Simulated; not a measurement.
**LiGaCl4 (F-43m)**

Computed with DFT PBE, scalar-relativistic, plane waves, PAW.

Plane waves to 420 eV, a k mesh through Γ of 4×4×4 on the computed 6-atom cell and Gaussian smearing (0.02 eV); no spin polarisation.

The structure is relaxed at this level of theory with its symmetry kept, and needn't be the ground state of this composition.

```
CELL_PARAMETERS angstrom
0.00000 5.32039 5.32039
5.32039 0.00000 5.32039
5.32039 5.32039 0.00000
ATOMIC_POSITIONS crystal
Li 0.75000 0.75000 0.75000
Ga 0.50000 0.50000 0.50000
Cl 0.14186 0.61938 0.61938
Cl 0.61938 0.14186 0.61938
Cl 0.61938 0.61938 0.14186
Cl 0.61938 0.61938 0.61938
```

- Space group: F-43m (No. 216)
- Volume per atom: 50.20 Å³
- Formation energy from the elements' standard states (uncorrected): -1.343 eV/atom
- Kohn–Sham band gap: 4.07 eV
- Orbital (Löwdin) character of the top 1 eV of the valence band: Cl 3p 98 %
- Orbital (Löwdin) character of the lowest 1 eV of the conduction band: Ga 4s 45 %, Cl 3p 33 %, unprojected 9 %
- Bader charge by site (e): Li (1 in the cell) 0.91, Ga (1 in the cell) 1.60, Cl (4 in the cell) -0.63

The cell was found from a structure generator's guess, not taken from experiment. Kohn–Sham gaps at this level usually fall short of measured ones. Löwdin shares on free-atom orbitals overweight diffuse shells in the empty bands.

Wall-clock times with 6 atoms in the input, where recorded: PBE cell relaxation, 15 s; PBE single point, 1.8 min. They ran on one thread of Arm Neoverse V1. Launch command: `dft run input.yaml --threads 1 --pin off --max-ram 2560MiB --backend cpu --events-out ev --progress --plain --runs-dir out`. The times give a sense of scale, and aren't a controlled comparison. The hosts were shared with other jobs. The program was a development build.
